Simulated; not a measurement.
## Polymorphs of Li₃C₂

Theory: DFT PBE, scalar-relativistic, plane waves, PAW. All cells share a 420 eV cutoff and Γ-centred k meshes spaced at most about 0.3 Å⁻¹ (about 0.25 or finer for metals, 2π included). No spin polarisation.

The zero of energy is the elements' standard structures at the same level; no fitted shifts are applied.

All energies are static (0 K, no zero-point motion). The comparison covers the computed candidates alone. In C2/m, R-3m an odd number of electrons in the primitive cell allows no gap without spin; a larger cell or a magnetic state could open one. The reference form of C is held partly by dispersion forces, which this level lacks.

Invented guesses were relaxed alike, and ends that match in structure were merged. ΔE counts from the first row. Coordination counts C atoms around Li (those within 1.25 times the shortest such distance or 1.15 times the sum of covalent radii; a slash parts the counts of unlike sites). The ends were matched against large subsets of the Crystallography Open Database and the Materials Project, so a missing match doesn't prove that a structure is unreported.

```csv
#,reached from,type and space group,atoms,Å³/atom,coordination,ΔE (meV/atom),gap on mesh (eV),in databases,checks
1,"5-, 6-connected net, elements by coordination, changed on relaxing",C2/m (No. 12),5,12.4,Li 3/6,0,0.00,no match,no imaginary mode at Γ (other wave vectors untested)
2,anti-corundum type (R-3c),R-3c (No. 167),10,11.1,Li 4,39,0.00,no match,-
3,anti-tetradymite type (R-3m),R-3m (No. 166),5,10.0,Li 3/6,1202,0.00,no match,-
```

The lowest: Space group C2/m (No. 12), monoclinic, a = 8.081 Å, b = 2.567 Å, c = 6.309 Å, β = 108.3°. Li on a site of symmetry m has 3 C at 2.10–2.18 Å and 3 Li at 2.57–2.72 Å; Li on a site of symmetry 2/m is surrounded by 6 C at 2.23–2.25 Å and 4 Li at 2.57–2.72 Å; C is surrounded by 2 C at 1.43 Å and 6 Li at 2.10–2.25 Å. Its energy over the elements is +0.09 eV/atom. The separate elements lie lower, so it is unstable against them. An observed structure of this formula, if there is one, may be missing.

Space group C2/m (No. 12). a = 8.081 Å, b = 2.567 Å, c = 6.309 Å, α = 90.00°, β = 108.30°, γ = 90.00°
```json
{"atom": "Li", "site": "4i", "symmetry": "m", "x": "0.6824", "y": "0.5000", "z": "0.1809"}
{"atom": "Li", "site": "2d", "symmetry": "2/m", "x": "0.0000", "y": "0.5000", "z": "0.5000"}
{"atom": "C", "site": "4i", "symmetry": "m", "x": "0.7638", "y": "0.0000", "z": "0.4579"}
```

The second: Space group R-3c (No. 167), trigonal, a = 5.291 Å, c = 13.686 Å. Li is surrounded by 4 C at 2.25–2.29 Å; around C lie 1 C at 1.28 Å and 6 Li at 2.25–2.29 Å. Counting C atoms around Li, the first has Li 3/6 and the second has Li 4. The first holds C–C chains (shortest 1.43 Å); the second holds C–C pairs (shortest 1.28 Å). Cells relaxed within their symmetry can be saddle points.

```cif
data_structure
_symmetry_space_group_name_H-M 'R-3c:H'
_symmetry_Int_Tables_number 167
_cell_length_a 5.2914
_cell_length_b 5.2914
_cell_length_c 13.6860
_cell_angle_alpha 90.000
_cell_angle_beta 90.000
_cell_angle_gamma 120.000
_cell_volume 331.86
loop_
_atom_site_label
_atom_site_type_symbol
_atom_site_symmetry_multiplicity
_atom_site_Wyckoff_symbol
_atom_site_fract_x
_atom_site_fract_y
_atom_site_fract_z
_atom_site_occupancy
Li1 Li 18 e 0.40754 0.00000 0.25000 1
C1 C 12 c 0.00000 0.00000 0.29692 1
```

Some candidate types were left out of the draw beforehand, so a known form may be missing.
